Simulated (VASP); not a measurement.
**VASP 6.6.1 run: SrHfO$_{3}$**

INCAR

```
AMIX = 3
PREC = Accurate
LREAL = .FALSE.
NBANDS = 27
LASPH = .TRUE.
SIGMA = 0.01
LWAVE = .FALSE.
ENCUT = 520
LCHARG = .FALSE.
EDIFF = 1E-7
IBRION = -1
IMIX = 1
GGA = CA
NSW = 0
ISIF = 2
ISMEAR = 0
BMIX = 0.0001
NELM = 84
```

KPOINTS

```
KPOINTS created by Atomic Simulation Environment
0
Gamma
6 6 6
0 0 0
```

POSCAR

```
Sr Hf O
 1.0000000000000000
     4.1180616827296888    0.0000000000000000    0.0000000000000000
     0.0000000000000000    4.1180616827296888    0.0000000000000000
     0.0000000000000000    0.0000000000000000    4.1180616827296888
 Sr  Hf  O
   1   1   3
Cartesian
 -0.0000000000000000  0.0000000000000000  0.0000000000000000
  2.0590308413648448  2.0590308413648448  2.0590308413648448
  2.0590308413648448  2.0590308413648448 -0.0000000000000000
  2.0590308413648448 -0.0000000000000000  2.0590308413648448
  0.0000000000000000  2.0590308413648448  2.0590308413648448
```

The recommended LDA PAW datasets give the neutral cell 38 valence electrons.

Command

```
mpirun -np 1 vasp_std
```

Question: How does this run end, and what does it give?

Answer: VASP stopped with an error.

OSZICAR

```
N       E                     dE             d eps       ncg     rms          rms(c)
DAV:   1     0.203949853340E+03    0.20395E+03   -0.21107E+04  1080   0.138E+03
DAV:   2    -0.426860066785E+02   -0.24664E+03   -0.24022E+03  1312   0.329E+02
DAV:   3    -0.535794725895E+02   -0.10893E+02   -0.10841E+02  1402   0.637E+01
DAV:   4    -0.538939409114E+02   -0.31447E+00   -0.31407E+00  1709   0.848E+00
DAV:   5    -0.538973436012E+02   -0.34027E-02   -0.34025E-02  1352   0.832E-01    0.672E+01
DAV:   6    -0.555588446463E+03   -0.50169E+03   -0.34581E+03  1342   0.259E+02    0.754E+02
DAV:   7    -0.166608241318E+05   -0.16105E+05   -0.97978E+04  2052   0.145E+03    0.224E+03
DAV:   8    -0.116284084738E+06   -0.99623E+05   -0.40583E+05  2064   0.507E+03    0.888E+03
```

Standard output (part)

```
POSCAR found type information on POSCAR SrHfO
 POSCAR found :  3 types and       5 ions
 LDA part: xc-table for (Slater(with rela. corr.)+CA(PZ))
 , standard interpolation
 POSCAR, INCAR and KPOINTS ok, starting setup
 WAVECAR not read
 entering main loop
|     EEEEEEE  RRRRRR   RRRRRR   OOOOOOO  RRRRRR      ###     ###     ###     |
|     E        R     R  R     R  O     O  R     R     ###     ###     ###     |
|     E        R     R  R     R  O     O  R     R     ###     ###     ###     |
|     EEEEE    RRRRRR   RRRRRR   O     O  RRRRRR       #       #       #      |
|     E        R    R   R    R   O     O  R    R      ###     ###     ###     |
|     EEEEEEE  R     R  R     R  OOOOOOO  R     R     ###     ###     ###     |
|     ERROR FEXCP: supplied Exchange-correletion table                        |
|      is too small, maximal index : 4491                                     |
|       ---->  I REFUSE TO CONTINUE WITH THIS SICK JOB ... BYE!!! <----       |
```

The fault: mixing far too strong.

The VASP run behind this (5 atoms in its input) lasted 15 s of wall time on one MPI rank of Intel Xeon Platinum 8488C. The host was shared with other jobs, which can slow a run.
